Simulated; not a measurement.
**CsCl-type BaSi**

Computed with an electronic-structure code (plane waves, PAW, 420 eV cutoff): PBE, scalar-relativistic, no spin polarisation, 8×8×8 k-mesh, Gaussian smearing of 0.05 eV; PAW files: the program's generated set soft_2.

```cif
data_structure
_symmetry_space_group_name_H-M 'Pm-3m'
_symmetry_Int_Tables_number 221
_cell_length_a 3.9950
_cell_length_b 3.9950
_cell_length_c 3.9950
_cell_angle_alpha 90.000
_cell_angle_beta 90.000
_cell_angle_gamma 90.000
_cell_volume 63.76
loop_
_atom_site_label
_atom_site_type_symbol
_atom_site_symmetry_multiplicity
_atom_site_Wyckoff_symbol
_atom_site_fract_x
_atom_site_fract_y
_atom_site_fract_z
_atom_site_occupancy
Ba1 Ba 1 a 0.00000 0.00000 0.00000 1
Si1 Si 1 b 0.50000 0.50000 0.50000 1
```

The start was a prototype's sites filled with these elements. The Crystallography Open Database lists the compound in space group Cmcm, so this is a trial structure.

Task: Which orbitals carry the states at the Fermi level, and how many states are there?

Result: Within 0.1 eV of it: Si 3p 93 % (shares among the projected shells). The density of states at the Fermi level is about 1.5 states/eV per cell, averaged over 0.3 eV.

Density of states (tetrahedra, averaged over 0.3 eV; states/eV per cell of 2 atoms; energy in eV from the Fermi level):

| E (eV) | DOS |
| --- | --- |
| -7.60 | 0.00 |
| -7.30 | 0.15 |
| -7.00 | 0.32 |
| -6.70 | 0.65 |
| -6.40 | 3.28 |
| -6.10 | 2.02 |
| -5.80 | 0.23 |
| -5.50 | 0.01 |
| -5.20 | 0.00 |
| -4.90 | 0.00 |
| -4.60 | 0.00 |
| -4.30 | 0.00 |
| -4.00 | 0.00 |
| -3.70 | 0.00 |
| -3.40 | 0.00 |
| -3.10 | 0.00 |
| -2.80 | 0.00 |
| -2.50 | 0.14 |
| -2.20 | 0.53 |
| -1.90 | 1.26 |
| -1.60 | 2.48 |
| -1.30 | 2.49 |
| -1.00 | 1.60 |
| -0.70 | 1.69 |
| -0.40 | 1.61 |
| -0.10 | 1.49 |
| 0.20 | 1.44 |
| 0.50 | 1.83 |
| 0.80 | 2.64 |
| 1.10 | 0.75 |
| 1.40 | 0.55 |
| 1.70 | 1.20 |
| 2.00 | 2.09 |
| 2.30 | 1.36 |
| 2.60 | 0.86 |
| 2.90 | 0.74 |
| 3.20 | 0.99 |
| 3.50 | 2.85 |
| 3.80 | 2.82 |
| 4.10 | 2.23 |
| 4.40 | 2.51 |
| 4.70 | 2.21 |
| 5.00 | 2.21 |
| 5.30 | 2.22 |
| 5.60 | 2.35 |
| 5.90 | 2.58 |

For elements this heavy, spin–orbit coupling would shift levels and gaps; it isn't included here.

Cost: the PBE single point behind this (2 atoms in its input) took 8.3 s on 2 threads of Arm Neoverse V1, with a peak memory of 0.33 GiB. Launch command: `dft run input.yaml --threads 2 --pin off --max-ram 2662MiB --backend cpu --events-out ev --progress --plain --runs-dir out`. The host was shared, so the time is rough. The program was a development build.
